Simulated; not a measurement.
## Al2Fe: the change of phonon entropy and phonon heat capacity with temperature

All results are calculated. Harmonic vibrational free energy, entropy and heat capacity at constant volume, per atom, from the force constants of a q mesh, imaginary modes left out; plane waves with PAW datasets, Gamma-centred k mesh.

Structure of every row (space group P4/mmm, No. 123):
```
Al2Fe
1.0
      4.1372     0.0000     0.0000
      0.0000     4.1372     0.0000
      0.0000     0.0000     2.6633
Al Fe
2 1
Direct
  0.50000 0.00000 0.50000
  0.00000 0.50000 0.50000
  0.00000 0.00000 0.00000
```

Settings of every row: functional PBE; dispersion none; spin none; wave cutoff 420 eV; k mesh 12x12x20; occupations fermi dirac; smearing width 0.15 eV; pressure 0 GPa; phonon method linear response; q mesh 2x2x4.

Limits: coarse q mesh; levels loosely converged; metal sensitive to the k mesh; no spin polarisation, a magnetic state may lie lower; the cell comes from a prototype or a list of computed structures and needn't be the stable phase.

| row | temperature (K) | phonon entropy (kB/atom) | phonon heat capacity (kB/atom) | phonon free energy (meV/atom) |
| --- | --- | --- | --- | --- |
| 1 | 200 | 1.818 | 2.247 | 35.6 |
| 2 | 300 | 2.811 | 2.619 | 15.5 |
| 3 | 400 | 3.589 | 2.775 | -12.2 |
| 4 | 500 | 4.217 | 2.853 | -45.9 |
| 5 | 600 | 4.741 | 2.896 | -84.6 |
| 6 | 700 | 5.19 | 2.923 | -127.4 |
| 7 | 800 | 5.582 | 2.941 | -173.9 |
| 8 | 900 | ? | ? | ? |
| 9 | 1000 | 6.24 | 2.962 | -275.9 |

Question: what phonon entropy and phonon heat capacity should row 8 give?

Worked fit of phonon entropy. Entropy rises as the heat capacity times the change of ln T, so take t = ln(T / 300 K). The shown rows have t = -0.4055, 0, 0.2877, 0.5108, 0.6931, 0.8473, 0.9808, 1.204. Least squares give phonon entropy = 2.8307 + 2.60506 × t + 0.19771 × t² kB/atom; a straight line predicts inner rows, each left out in turn, worse (root mean square 0.044 against 0.014 kB/atom). The rows lie off it by 0.011, -0.020, -0.008, 0.004, 0.010, 0.010, 0.006, -0.014 (root mean square 0.011 kB/atom), a smooth pattern that one more power would take up: the form is only approximate. The slope at t = 0, 2.61 kB/atom, estimates the heat capacity at 300 K. The withheld row has t = 1.0986, so the fit gives 2.8307 + 2.60506 × (1.0986) + 0.19771 × (1.0986)² = 5.931 kB/atom.

The calculation gave 5.929 kB/atom. The fit lies 0.002 kB/atom (0.045 % of the column's range) above it; its largest miss of a shown row is 0.020 kB/atom.

Worked fit of phonon heat capacity. At high temperature a harmonic heat capacity falls short of its limit by a term in 1/T², so take t = (100 K / T)². The shown rows have t = 0.25, 0.11111, 0.0625, 0.04, 0.02778, 0.02041, 0.01562, 0.01. Least squares give phonon heat capacity = 2.9986 − 3.7555 × t + 2.998 × t² kB/atom; a straight line predicts inner rows, each left out in turn, worse (root mean square 0.017 against 0.00092 kB/atom). The rows lie off it by 0.000, 0.001, -0.001, 0.000, -0.001, 0.000, 0.000, 0.001. The constant, 2.9986 kB/atom, is to be held against the harmonic limit of 3 k_B an atom. The withheld row has t = 0.01235, so the fit gives 2.9986 − 3.7555 × (0.01235) + 2.998 × (0.01235)² = 2.953 kB/atom.

The calculation gave 2.953 kB/atom. The fit meets it to the printed digit.

The other values of row 8: phonon free energy -223.5 meV/atom.

Time and hardware: the PBE phonon run behind this took 20 min of wall time on one thread of Intel Xeon 6975P-C (Granite Rapids), with a peak memory of 1.7 GiB. Command: `dft run input.yaml --threads 1 --pin off --max-ram 2560MiB --backend cpu --events-out ev --progress --plain --runs-dir out`. The host was shared, and the program was a development build.
